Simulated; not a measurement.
# Phonon-limited resistivity of ZnAg in the L11 ordering, part 2 of 4

Each step names its level of theory.

So far. Step 2 (Relaxation): The largest force is now zero by symmetry and the largest stress component 0.0048 GPa.

The structure was built from a prototype and need not be the compound's stable phase.

### Step 3. Relaxing tightly for phonons

Level of this step: DFT PBE, scalar-relativistic, plane waves, PAW.

No force is left; the cell is relaxed once more with another smearing and tight thresholds.

File input.yaml:

```yaml
crystal:
  lattice:
    - [3.9719214031, 1.9248357429, 1.9248357429]
    - [1.9248357429, 3.9719214031, 1.9248357429]
    - [1.9248357429, 1.9248357429, 3.9719214031]
  atoms:
    - { symbol: Ag, position: [0.0, 0.0, 0.0] }
    - { symbol: Zn, position: [0.5, 0.5, 0.5] }
kpoints:
  mp_grid: { grid: [12, 12, 12] }
hamiltonian:
  xc: pbe
scf:
  occupations: { method: methfessel_paxton, width: 0.2 }
output:
  forces: true
  stress: true
  eigenvalues: true
relax:
  adjacent_minimum: "off"
  f_tol: 0.001
  max_steps: 60
  cell: { stress_tol: 0.01 }
```

Command:

```bash
$ dft run input.yaml --threads 4 --pin off --max-ram 8192MiB --backend cpu --events-out ev --progress --plain --runs-dir out
```

Numbers of over 12 decimals in the logs are rounded to 6 here.

Log:

```text
[the first part of the log is left out]
  E_hartree    = 1723.021279
  E_xc         = -322.341436
  E_vxc        = -287.228234  (∫ρ·V_xc dr)
  E_paw        = -5727.382621  (= ΣΔE_a)
  E_vpaw       = -804.273799  (= ΣTr[D̂ρ^β])
  E_aug_tail   = -0.000009  (compensation charges beyond the density's cutoff)
  E_ewald      = -4016.086957
  E_smearing   = -0.001012  (= −TS)
  E_closure    = -0.000000  (closes the sum)
  Σ components = -10909.658203   (vs F -10909.658203, Δ=0.00e0)
[...]
--- Stress (GPa, compression-positive) ---
        0.001449       0.000767       0.000767
        0.000767       0.001449       0.000767
        0.000767       0.000767       0.001449
  P = ⅓ Tr σ = 0.0014 GPa (0.014 kbar)
--- Band table (eV; the first three rows and the last of 189) ---
[...]
--- Relaxed structure (3 steps of the walk, 3 accepted, 1 SCFs on fresh bases) ---
[...]
cell:  # Å, volume = 32.7689 Å³
    - [3.971956, 1.925227, 1.925227]
    - [1.925227, 3.971956, 1.925227]
    - [1.925227, 1.925227, 3.971956]
  atoms:
    - { symbol: Ag, position: [0, 0, 0] }
    - { symbol: Zn, position: [0.500000, 0.500000, 0.500000] }
```

Wall time 6.3 s (4 threads of Arm Neoverse V2, shared host); peak memory 0.42 GiB; 23 s of CPU time.

Little changed from the start: no atom moved by 0.005 Å and no cell edge by 0.1 %.

Numbers from this step:

| Item | Value |
| --- | --- |
| pressure | 0.001449 GPa |
| volume per atom | 16.38 Å³ |

The largest force is now zero by symmetry and the largest stress component 0.0014 GPa, small enough for phonons.

### Step 4. Lattice stability: q 2×2×2, k 6×6×6

Before any scattering is computed, the phonons show whether the structure is a minimum.

File input.yaml:

```yaml
crystal:
  lattice:
    - [3.9719562812, 1.925227311, 1.925227311]
    - [1.925227311, 3.9719562812, 1.925227311]
    - [1.925227311, 1.925227311, 3.9719562812]
  atoms:
    - { symbol: Ag, position: [0.0, 0.0, 0.0] }
    - { symbol: Zn, position: [0.5, 0.5, 0.5] }
kpoints:
  mp_grid: { grid: [6, 6, 6] }
hamiltonian:
  xc: pbe
scf:
  occupations: { method: methfessel_paxton, width: 0.2 }
output:
  eigenvalues: true
phonons:
  method: dfpt
  qmesh: [2, 2, 2]
  temperatures: { t_max: 1000, t_step: 50 }
  qpath:
    path:
      - [[0.0, 0.0, 0.0], [0.5, 0.5, 0.5], [0.8105132, 0.1894868, 0.5]]
      - [[0.5, -0.1894868, 0.1894868], [0.5, 0.0, 0.0], [0.0, 0.0, 0.0], [0.3447434, -0.3447434, 0.0]]
      - [[0.6552566, 0.0, 0.3447434], [0.5, 0.0, 0.5], [0.0, 0.0, 0.0]]
    npoints: 10
```

Log:

```text
[...]
Crystal: 2 atoms, lattice volume = 32.769 Å³
Basis set: ecut = 420 eV, 639 PW (Γ), exchange–correlation on 72×72×72 points (8 copies of the dense FFT grid, shifted against one another)
Bands: 20, of which v1, the nominal top of the filled ones, is band 16 counted from 1 (15 counted from 0)
Symmetry: 12 space group operations
k-points: 32 of 216
[...]
SCF iter   1: F=—  HF=-10909.676218 eV  |F-HF|=—  |Δ(HF+E_count)|=         —  Δρ=2.01e-3  dr2=2.65e-3  ethr=1.77e-3  ⟨swp⟩=4.9  Hψ=2613  notcnv=0
[...]
SCF iter   8: F=-10909.676351 eV  HF=-10909.676351 eV  |F-HF|=0.00e0  |Δ(HF+E_count)|=  2.53e-10  S|Δr|=    0.00e0  Δρ=1.66e-7  dr2=3.86e-12  ethr=1.00e-12  ⟨swp⟩=4.6  Hψ=3251  notcnv=0
SCF 1 converged in 8 iterations: F = -10909.676351 eV  dr2 = 3.86e-12
[...]
phonons: the bands overlap, so this run is a metal and interpolates without the dipole-dipole term. If the crystal is really an insulator or semiconductor, its LO-TO splitting is missing
NSCF: frozen V_eff on 32 k-points
[...]
DFPT response loops at q = (0, 0, 0) (fractional): preconditioner auto → Kerker (q_TF=auto, 2.703 Å⁻¹) (partly filled bands, converged f_vac=0.000); β = 1.00, the filter's whole step (`scf.mixing.beta` (0.50) is not read by the response loops under this deck's `scf.mixing.preconditioner`; to damp them name `kerker` or `kerker_dos`, under which they read `scf.mixing.beta`, and type it under 1.00, their step now; both keys bind the ground state too); Broyden in place of MSR1
[...]
SCF converged after 8 iterations
Stability not checked: this state was not tested for a lower state beside it, because cold or Methfessel-Paxton smearing, or corrected tetrahedra, fill the levels in a way that the test cannot read (fill_not_monotonic; see scf.lower_state_search)
Free energy (F): -10909.676351 eV
[...]
Internal energy: -10909.677523 eV  (E = F + TS)
E sigma→0 (E₀):  -10909.676644 eV
Entropy (-TS):   0.001171 eV (0.586 meV/atom)
Fermi energy:    14.267279 eV
[...]
--- Band table (eV; the first three rows and the last of 32) ---
  k-point 0: bands = [... 12 lower, 9.3140, 10.2510, 10.2510, 12.7980, 15.9620, 28.5033, 28.5033, 29.2756]
  k-point 1: bands = [... 12 lower, 9.5300, 9.6680, 10.1449, 13.9373, 16.6247, 23.7819, 26.9216, 27.9767]
  k-point 2: bands = [... 12 lower, 9.9253, 10.0651, 10.4666, 15.6469, 17.6721, 19.4850, 23.0330, 25.1888]
  k-point 31: bands = [... 12 lower, 9.2458, 9.2458, 10.1629, 10.1629, 23.5894, 24.8805, 29.4041, 29.4041]
--- Phonons (Γ-DFPT): 2 representative perturbations + reference (Σ response iterations 7) ---
  ASR residual: 5.650e-5 → 0.000e0 eV/Å²; symmetrization residual: 2.416e-6 eV/Å²
  ASR residual per site (eV/Å²): 4.59e-5 5.65e-5
  Γ frequencies (cm⁻¹): 0.00 0.00 0.00 82.96 82.96 177.62
--- Phonons (arbitrary-q DFPT): 4 irreducible q on the 2×2×2 mesh ---
  q = [0.0000, 0.0000, 0.0000] (star 1, of the zone-centre solve; hermiticity 2.14e-6, symmetrization 1.68e-12): -0.00 -0.00 0.00 82.96 82.96 177.62
  q = [0.0000, 0.0000, -0.5000] (star 3, 4 solved perturbations in 360 linear systems a pass and spin channel, the states on 112 of 216 k-point pairs; hermiticity 2.41e-7, symmetrization 7.96e-13): 81.47 82.20 95.19 125.46 133.55 166.40
[...]
q = [-0.5000, -0.5000, -0.5000] (star 1, 2 solved perturbations on 68 of 216 k-point pairs; hermiticity 1.87e-12, symmetrization 2.00e-11): 48.64 48.64 64.96 64.96 110.31 158.06
  sum rule: each row above includes the acoustic sum rule's correction from the zone centre's row sums; it moved no ω² by more than (0.50 cm⁻¹)²
  mesh force constants: q→R imaginary residual 1.63e-17; ASR residual 5.650e-5 → 0.000e0 eV/Å²; symmetrization residual 2.220e-15 eV/Å²
  interpolated dispersion: 73 rows × 6 modes
  density of states and harmonic sums: on the 26×26×26 q-mesh, interpolated from the force constants of a 2×2×2 supercell (no non-analytic term)
  largest difference from the sums on the solved wave vectors: F 7.86e-2 eV, S 1.11e-4 and C_V 3.23e-5 eV/K
  zero-point energy: 0.039623 eV/cell   skipped modes (ω ≤ 0): 3   left out of the sums: 2.84e-5 of the cell's modes: C_V's classical limit lies that fraction below 3 k_B per atom; for a crystal, a wire or a layer, F and S can be off by more, and a phonons.interpolated_qmesh denser along its periods is the remedy for the sampling
```

Wall time 27 s (4 threads); peak memory 0.6 GiB; 1.7 min of CPU time.

Numbers from this step:

```
zero point energy                                                              : 0.03962 eV/cell
share of imaginary modes in the plain interpolation between solved wavevectors : 0
highest frequency, solved or plainly interpolated                              : 181.4 cm⁻¹
Debye temperature (second moment)                                              : 210 K
```

Solved on the 2×2×2 mesh alone; all other wavevectors are interpolated. Phonon branches along the path, in cm⁻¹:

```csv
point,branch 1,branch 2,branch 3,branch 4,branch 5,branch 6
Γ,0,0,0,83,83,178
halfway,29,29,72,77,77,171
T,49,49,65,65,110,158
halfway,66,77,89,113,130,156
H2,59,107,112,128,144,162
jump to H0,59,107,112,128,144,162
halfway,64,104,110,124,139,159
L,82,82,95,126,134,166
halfway,48,61,87,101,126,158
Γ,0,0,0,83,83,178
halfway,39,77,98,111,134,153
S0,59,109,110,132,143,161
jump to S2,59,109,110,132,143,161
halfway,55,87,113,120,146,176
F,53,72,108,116,151,181
halfway,42,51,94,110,122,161
Γ,0,0,0,83,83,178
```

The phonon branches as a text plot (rows in cm⁻¹; labels by their first letter):

```
    178 |**                          ****            *****     **
    170 |  *         **             *    **        **     *   *
    163 |   **      *  *   *****   *       *      *        ***
    155 |     ******    ***       *         * ****
    147 |              ****     **           *  **   *****
    140 |            **         **            **  ***     *
    132 |          **      *****            *     **       *
    125 |         *   *** ******* *           ****  *       *
    117 |        *  **  ***                * *   *   *******
    110 |    ****  *  *****      * *        * ***********   **
    102 |         *   *    *      * *     ** ***   *     **  *
     94 |   *       **      *****    *   * **       *      ** *
     87 |        * *         *   ****** ***  *               ****
     79 |***     ****        ***      **  * *        *        *
     72 |  **   * *         *  ***  *                 ****
     64 |    *********   ***    * *        *              *
     57 |      * *    ***        *       *      ********   *   *
     49 |    ****                 ** *    *  ***        *****
     42 | * *                      **       *               **
     34 |                                * *                 **
     26 |  *                        *** * *                   * *
     19 |**                          *  **                     *
     11 |                             * *                       *
      4 |*                             *
         Γ    T       H|H    L         Γ         S|S   F        Γ
```

Lowest modes at the softest wavevector of the mesh. Modes at q = (0.500, 0.500, 0.500), with each element's share of the kinetic energy:

```csv
mode,frequency (cm⁻¹),Ag %,Zn %
1,48.6,100,0
2,48.6,100,0
3,65.0,0,100
4,65.0,0,100
5,110.3,100,0
6,158.1,0,100
```

Displacements in mode 1 (48.6 cm⁻¹), the largest set to 1, in the home cell:
```
Ag1  1.00 -0.50 -0.50
Zn2  0.00  0.00  0.00
```

Displacements in mode 3 (65.0 cm⁻¹), the largest set to 1, in the home cell (x, y, z of the real part, then of the imaginary part):
```
Ag1  0.00  0.00  0.00  0.00  0.00  0.00
Zn2 -0.74 -0.26  1.00 -0.06  0.08 -0.02
```

Among the solved wavevectors the lowest mode, translations apart, is 48.6 cm⁻¹, so these are real on this k mesh.

[end of part 2 of 4]

[Logs are printed without paths, hosts, clocks, repeated set-up lines and the standing remarks that a program may print on its own settings, such as how far it seeks lower states.]

[Hosts, paths, dates, database ids (printed as entryN), source tags and the programs' standing remarks are cut or masked in the printed files.]
